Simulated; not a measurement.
## PaAs in the rocksalt structure

Method: PBE+U (U_eff = 3 eV on Pa 5f), scalar-relativistic; collinear spin; PAW, 420 eV, Γ-centred 8×8×8 mesh, 0.05 eV Gaussian smearing; PAW files: the program's generated set soft_2.

```cif
data_structure
_symmetry_space_group_name_H-M 'Fm-3m'
_symmetry_Int_Tables_number 225
_cell_length_a 5.9188
_cell_length_b 5.9188
_cell_length_c 5.9188
_cell_angle_alpha 90.000
_cell_angle_beta 90.000
_cell_angle_gamma 90.000
_cell_volume 207.35
loop_
_atom_site_label
_atom_site_type_symbol
_atom_site_symmetry_multiplicity
_atom_site_Wyckoff_symbol
_atom_site_fract_x
_atom_site_fract_y
_atom_site_fract_z
_atom_site_occupancy
Pa1 Pa 4 b 0.50000 0.00000 0.00000 1
As1 As 4 a 0.00000 0.00000 0.00000 1
```

The cell was built from a prototype; rock salt is the usual structure of such lanthanide and actinide compounds.

Magnetic state: ferromagnetic, site spin moments Pa 0.91 μB.

Task: Which orbitals carry the states at the Fermi level, and how many states are there?

Result: Within 0.1 eV of it: Pa 6d 51 %, Pa 5f 38 %, As 4p 9 % (shares among the projected shells). The density of states at the Fermi level is about 1.4 states/eV per cell, averaged over 0.3 eV.

Density of states (tetrahedra, averaged over 0.4 eV; states/eV per cell of 2 atoms; energy in eV from the Fermi level):

```csv
E (eV),DOS
-5.65,0.0
-5.25,0.3
-4.85,0.9
-4.45,1.3
-4.05,1.2
-3.65,1.1
-3.25,3.0
-2.85,4.5
-2.45,1.9
-2.05,1.1
-1.65,1.8
-1.25,0.4
-0.85,0.7
-0.45,0.9
-0.05,1.3
0.35,1.7
0.75,2.6
1.15,7.4
1.55,10.4
1.95,7.3
2.35,4.1
2.75,3.8
3.15,3.4
3.55,3.1
3.95,2.1
```

With a Hubbard U or exact exchange the result depends on the state in which the open shell ends, and a lower one can't be excluded. For elements this heavy, spin–orbit coupling would shift levels and gaps; it isn't included here. The order of the orbitals lowers the symmetry, along an axis that is one of several equivalent ones. Site moments are of spin, integrated over atomic spheres. A U this large suits insulating oxides and halides; in metallic or weakly ionic compounds it tends to overlocalise the f shell and to swell the cell, often by several per cent. Moments, order and f weight that it makes in a metal aren't predictions. Only parallel moments were tried, so the real magnetic order may be another.

Run time: the run behind this (2 atoms in its input, 2 SCF iterations) took 1.7 min of wall time on 2 threads (processor not recorded). The program was a development build.
